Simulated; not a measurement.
## Al2SbP: relaxed-ion elastic tensor

Method: DFT PBEsol, scalar-relativistic, plane waves, PAW. Settings: 420 eV plane-wave cutoff, Γ-centred 12×12×6 mesh, fixed occupations. No spin polarisation.

Equilibrium structure at this level:
```
Al Sb P
1.0
     4.09036    0.00000    0.00000
    -2.04518    3.54236    0.00000
     0.00000    0.00000    6.76460
Al Sb P
2 1 1
Direct
  0.33333 0.66667 0.02580
  0.66667 0.33333 0.47687
  0.66667 0.33333 0.86982
  0.33333 0.66667 0.37751
```

The cell was built by swapping an element in a database structure (itself possibly hypothetical) and relaxing; it need not be the stable form of this composition.

Q: Give the relaxed-ion elastic constants (GPa, Voigt order xx yy zz yz xz xy, on the axes of the cell above).

A:
```
115.4  44.0  33.7  -0.8   0.0   0.0
 44.0 115.4  33.7   0.8   0.0   0.0
 33.7  33.7 136.9   0.0   0.0   0.0
 -0.8   0.8   0.0  27.2   0.0   0.0
  0.0   0.0   0.0   0.0  27.2  -0.8
  0.0   0.0   0.0   0.0  -0.8  35.7
```

Q: Is the crystal stable against homogeneous strain?

A: Yes: the least eigenvalue of the tensor is 27.2 GPa.

Q: And the moduli of a polycrystal (Hill averages)?

A: B = 66 GPa, G = 34 GPa, E = 88 GPa, ν = 0.28.

Cost: 1 run of about 19 core-minutes, on Arm Neoverse V2 (shared hosts).